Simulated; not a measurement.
Level of theory: DFT PBE, scalar-relativistic, plane waves, PAW. All cells share a 420 eV cutoff and Γ-centred k meshes spaced at most about 0.3 Å⁻¹ (about 0.25 or finer for metals, 2π included). No spin polarisation.

These are static total energies at zero pressure.

Two relaxed structures of Cu5SnO2:

A.

Space group I4/mmm (No. 139). a = 3.774 Å, b = 3.774 Å, c = 15.291 Å, α = 90.00°, β = 90.00°, γ = 90.00°
| atom | site | symmetry | x | y | z |
| --- | --- | --- | --- | --- | --- |
| Cu | 8g | 2mm. | 0.0000 | 0.5000 | 0.1447 |
| Cu | 2b | 4/mmm | 0.5000 | 0.5000 | 0.0000 |
| Sn | 2a | 4/mmm | 0.0000 | 0.0000 | 0.0000 |
| O | 4e | 4mm | 0.5000 | 0.5000 | 0.1819 |

B.

Space group I4/mmm (No. 139). a = 3.792 Å, b = 3.792 Å, c = 15.341 Å, α = 90.00°, β = 90.00°, γ = 90.00°
| atom | site | symmetry | x | y | z |
| --- | --- | --- | --- | --- | --- |
| Cu | 8g | 2mm. | 0.0000 | 0.5000 | 0.1460 |
| Cu | 2b | 4/mmm | 0.5000 | 0.5000 | 0.0000 |
| Sn | 2a | 4/mmm | 0.0000 | 0.0000 | 0.0000 |
| O | 4e | 4mm | 0.0000 | 0.0000 | 0.1802 |

Problem. Which arrangement of the elements on these sites is preferred, and by what margin?

Solution. A is lower, by 9 meV/atom. The two share one framework of sites and differ in which element sits where. A has space group I4/mmm (No. 139), 13.6 Å³/atom and no gap on its mesh; B has space group I4/mmm (No. 139), 13.8 Å³/atom and no gap. Counting Cu or Sn atoms around O (for each partner element, those within 1.25 times its shortest distance or 1.15 times the sum of covalent radii, where it is the nearest in units of that sum or under 1.3), A and B both have O 4. Both come from invented guesses. The lowest form computed isn't among them: it has space group P-3m1 (No. 164), 14.1 Å³/atom and lies 79 meV/atom below the best shown.

For metals, differences of a few meV/atom aren't resolved. In I4/mmm at 13.6 Å³/atom, I4/mmm at 13.8 Å³/atom an odd number of electrons in the primitive cell allows no gap without spin; a larger cell or a magnetic state could open one. A magnetic state wasn't ruled out in cells without spin, among them I4/mmm at 13.6 Å³/atom, I4/mmm at 13.8 Å³/atom. No Hubbard U is applied to the 3d shell of Cu. Cells relaxed within their symmetry can be saddle points.
